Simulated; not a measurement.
Structure: a free-standing honeycomb monolayer of NaI, at its r2SCAN minimum. In-plane lattice: a = 5.196 Å, b = 5.196 Å, γ = 120.0°; thickness between the outer nuclei 0.01 Å. Around Na lie 3 I at 3.00 Å; around I lie 3 Na at 3.00 Å.

```xyz
2
Lattice="5.1956 0.0000 0.0000 -2.5978 4.4995 0.0000 0.0000 0.0000 24.6000" Properties=species:S:1:pos:R:3 pbc="T T F"
Na    0.0000    2.9997    8.1957
I     2.5978    1.4998    8.2043
```
Two periodic directions, a and b.

4 runs of the program on this cell differ in the functional (and in the settings that go with it). Levels are in eV from each run's valence top; v1 is the last filled band, c1 the first empty one.

Run A, mean stress -0.5 N/m (compression positive):
```
point     v2     v1    c1    c2
    Γ  -0.20  -0.20  3.92  5.91
    M  -0.36  -0.02  5.36  5.99
    K  -0.71   0.00  6.32  6.46
```

Run B, mean stress 0.0 N/m (compression positive):
```
point     v2     v1    c1    c2
    Γ  -0.17  -0.17  5.79  7.13
    M  -0.34  -0.02  7.29  7.66
    K  -0.70   0.00  8.05  8.35
```

Run C, mean stress -0.1 N/m (compression positive):
```
point     v2     v1    c1    c2
    Γ  -0.18  -0.18  5.41  6.85
    M  -0.34  -0.02  6.86  7.27
    K  -0.69   0.00  7.66  7.99
```

Run D, mean stress 0.0 N/m (compression positive):
```
point     v2     v1    c1    c2
    Γ  -0.19  -0.19  4.08  5.75
    M  -0.34  -0.02  5.52  6.02
    K  -0.68   0.00  6.36  6.55
```

**Question.** Match the runs to LDA, PBE, r2SCANh, PBE0.

**Answer.** A is LDA, B is PBE0, C is r2SCANh, D is PBE. In order of the gap: LDA 3.92, PBE 4.08, r2SCANh 5.41, PBE0 5.79 eV.

Note: simulated data, non-magnetic, for a generated structure that need not be the stable one.

No spin-orbit coupling is included; it can move band edges with weight on the heavy atoms by tenths of an eV.

The stress of a hybrid is loosely converged in these runs.

Wall time of the runs with 2 atoms in the input: LDA single point, 3.8 s on 2 threads; r2SCAN relaxation, 4.3 s on one NVIDIA H100 GPU, with 2 threads; PBE band structure, 6.5 s on 2 threads; PBE relaxation, 7.6 s on one NVIDIA H100 GPU, with 2 threads; PBE0 single point, 28 s on one NVIDIA H100 GPU, with 2 threads; r2SCANh single point, 40 s on one NVIDIA H100 GPU, with 2 threads. They ran on 2 threads of AMD EPYC 7R13 (Zen 3), plus one NVIDIA H100 GPU for 4 of the runs. This isn't a like-for-like benchmark. The hosts were shared, so the times are rough. The program was a development build.
